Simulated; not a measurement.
Structure relaxation of CsH3

These are results of an electronic-structure code, DFT PBE, scalar-relativistic, plane waves, PAW, not measurements. Cutoff 420 eV, Γ-centred k mesh, Gaussian smearing, no spin polarisation in the final step.

The start puts CsH3 on the anti-Li3N structure type (P6/mmm, No. 191), with Cs in place of N, H in place of Li, at a guessed volume.

```
Cs H
1.0
     4.17756    0.00000    0.00000
    -2.08878    3.61787    0.00000
     0.00000    0.00000    4.40898
Cs H
1 3
Direct
  0.00000 0.00000 0.00000
  0.00000 0.00000 0.50000
  0.33333 0.66667 0.00000
  0.66667 0.33333 0.00000
```

Cell and atoms relax at zero pressure; the relaxation can't lower the symmetry of the start. After a coarse first stage the cell is made exact in the group found at 0.06 Å.

The zero of energy is the elements' standard structures at the same level (H₂ as a molecule); no fitted shifts are applied.

(1) Which crystal results?

(2) What are its volume, energy, density and gap?

Answers

(1) It keeps P6/mmm (No. 191). The result has the Li3N structure. Conventional cell: a = 5.201 Å, c = 4.891 Å. Around Cs lie 2 H at 2.45 Å and 6 H at 3.00 Å; H on Wyckoff site b (1 atom of the primitive cell) has 2 Cs at 2.45 Å; around H on Wyckoff site c (2 atoms of the primitive cell) lie 3 Cs at 3.00 Å and 3 H at 3.00 Å.

```
Cs H
1.0
     5.20087    0.00000    0.00000
    -2.60043    4.50408    0.00000
     0.00000    0.00000    4.89133
Cs H
1 3
Direct
  0.00000 0.00000 0.00000
  0.00000 0.00000 0.50000
  0.33333 0.66667 0.00000
  0.66667 0.33333 0.00000
```

(2) The volume per atom is 28.64 Å³, the density is 1.97 g/cm³ and the energy over the elements is 1.23 eV/atom. The gap on the 12×12×10 mesh is 0 eV (a metal).

The final run used a 12×12×10 mesh on its 4-atom cell and 0.10 eV smearing. The k mesh leaves about 4 meV/atom of noise in metals. A later test with randomly moved atoms lowered the energy by 1258 meV/atom on a coarse mesh, so it isn't stable against such moves and is likely a saddle point held by symmetry.

Cost: 6 runs of about 8.9 core-minutes in all, on AMD EPYC 9R45 (Zen 5) (shared hosts).